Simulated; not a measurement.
## Notes on SnP$_{3}$

```xyz
8
Lattice="4.5292 3.5883 0.0000 4.5292 -3.5883 0.0000 2.2297 0.0000 -5.1403" Properties=species:S:1:pos:R:3 pbc="T T T"
P     1.6350    0.0000   -3.5499
P     9.6533    0.0000   -1.5904
Sn    4.9640    0.0000   -4.3811
Sn    6.3242    0.0000   -0.7592
P     7.3162   -1.7511   -3.4928
P     3.9721   -1.7511   -1.6475
P     3.9721    1.7511   -1.6475
P     7.3162    1.7511   -3.4928
```

Single point with PBE, no spin polarisation. Cutoff 420 eV, PAW datasets, 5×5×6 Γ-centred k mesh, fermi-dirac filling (width 0.1 eV).

Problem. Is the cell too large or too small?

Solution. The pressure is 1.5 GPa (compression positive), so with the atoms held at these fractions the cell would first expand. The principal stresses -0.3, 2.0, 2.9 GPa differ, so its shape would change too.

Problem. Is it stable against the elements?

Solution. 0.10 eV an atom against the elements' usual phases (free molecules for gases, crystals otherwise, with no correction for O₂ or N₂), so at this geometry it isn't bound against them. Relaxing would lower it.

Problem. Where is the largest force?

Solution. The largest is on P6 (and as large on other atoms): 0.65 eV/Å, components (-0.18, 0.31, 0.54). It makes 122° with the line to a nearest neighbour, P2 at 2.17 Å.

Problem. How is the charge shared?

Solution. Bader charges in e: Sn +0.81, P -0.35 to -0.11. In the mean Sn gives up most and P takes most.

Problem. Metal or insulator?

Solution. It is a metal on this mesh, though the bands barely overlap, with about 0.4 states/eV a cell as the mean within 0.25 eV of the Fermi level, mostly P p (48 %) and Sn p (31 %).

Origin: a known structure type with other elements, at an estimated volume, so it need not be a known compound.

The run behind this (8 atoms in its input) took 69 s on one thread (processor not recorded). The program was a development build.
